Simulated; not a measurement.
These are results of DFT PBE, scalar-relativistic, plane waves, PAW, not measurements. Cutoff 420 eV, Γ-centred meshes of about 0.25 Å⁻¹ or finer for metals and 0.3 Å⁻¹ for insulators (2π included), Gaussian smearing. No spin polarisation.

Relaxed structures of Hf2Zr5B, with energies over the first row. Coordination counts Hf or Zr atoms around B (for each partner element, those within 1.25 times its shortest distance or 1.15 times the sum of covalent radii, where it is the nearest in units of that sum or under 1.3).

| # | form | sites | V (Å³/atom) | coordination | ΔE (meV/atom) |
| --- | --- | --- | --- | --- | --- |
| 1 | P-3m1 | Zr 2c, 2d, 1b; Hf 2d; B 1a | 21.5 | B 6 | 0 |
| 2 | P-3m1 | Zr 2d, 2d, 1b; Hf 2d; B 1a | 21.4 | B 6 | 16 |

A further structure, relaxed alike:

```
CELL_PARAMETERS angstrom
3.20268 0.00000 0.00000
-1.60134 2.77360 0.00000
0.00000 0.00000 37.28288
ATOMIC_POSITIONS crystal
Zr 0.00000 0.00000 0.81530
Zr 0.33333 0.66667 0.74518
Zr 0.33333 0.66667 0.60513
Zr 0.66667 0.33333 0.53540
Zr 0.00000 0.00000 0.67479
Zr 0.66667 0.33333 0.39487
Zr 0.33333 0.66667 0.46460
Zr 0.00000 0.00000 0.32521
Zr 0.00000 0.00000 0.18470
Zr 0.66667 0.33333 0.25482
Hf 0.00000 0.00000 0.95430
Hf 0.00000 0.00000 0.04571
Hf 0.66667 0.33333 0.11662
Hf 0.33333 0.66667 0.88338
B 0.33333 0.66667 0.00020
B 0.66667 0.33333 0.99980
```

**Question.** Where does it fall in the ranking, and at what energy?

**Answer.** It is the lowest, 90 meV/atom below row 1, with space group P-3m1 (No. 164) and 20.7 Å³/atom. Counting Hf or Zr atoms around B, this cell and row 1 both have B 6. This cell holds B–B nets (shortest 1.85 Å); in row 1 the shortest B–B distance is 3.31 Å. Around Zr on its first site lie 3 Hf at 3.14 Å and 9 Zr at 3.20 Å; Zr on its second site is surrounded by 12 Zr at 3.20–3.21 Å; Hf on its first site has 6 B at 2.51–2.52 Å and 10 Hf at 3.20–3.41 Å; B is surrounded by 3 B at 1.85 Å and 6 Hf at 2.51–2.52 Å; 4 more sites not described.

For metals, differences of a few meV/atom aren't resolved. These runs have no spin–orbit coupling, which can matter for Hf. Trial moments fell under 0.15 μB along the way in P-3m1; another start might hold them. With atoms moved at random, row 1 and the further cell came back. Row 2 had no clear such test and can be a saddle point. Some types were kept out of the candidates beforehand, so the set may lack a known form.

Wall-clock times, where recorded: PBE single point (3 runs, 8 to 16 atoms), 9.4 to 47 s each on one thread; PBE cell relaxation (3 runs, 8 to 16 atoms), 53 s to 2.2 min each on one thread; PBE phonon run, 27 min on 3 threads. They ran on Intel Xeon 6975P-C (Granite Rapids). Launch command of the longest: `dft run input.yaml --threads 3 --pin off --max-ram 7680MiB --backend cpu --events-out ev --progress --plain --runs-dir out`. Each time covers all that its run computed. The hosts were shared, and the program was a development build.
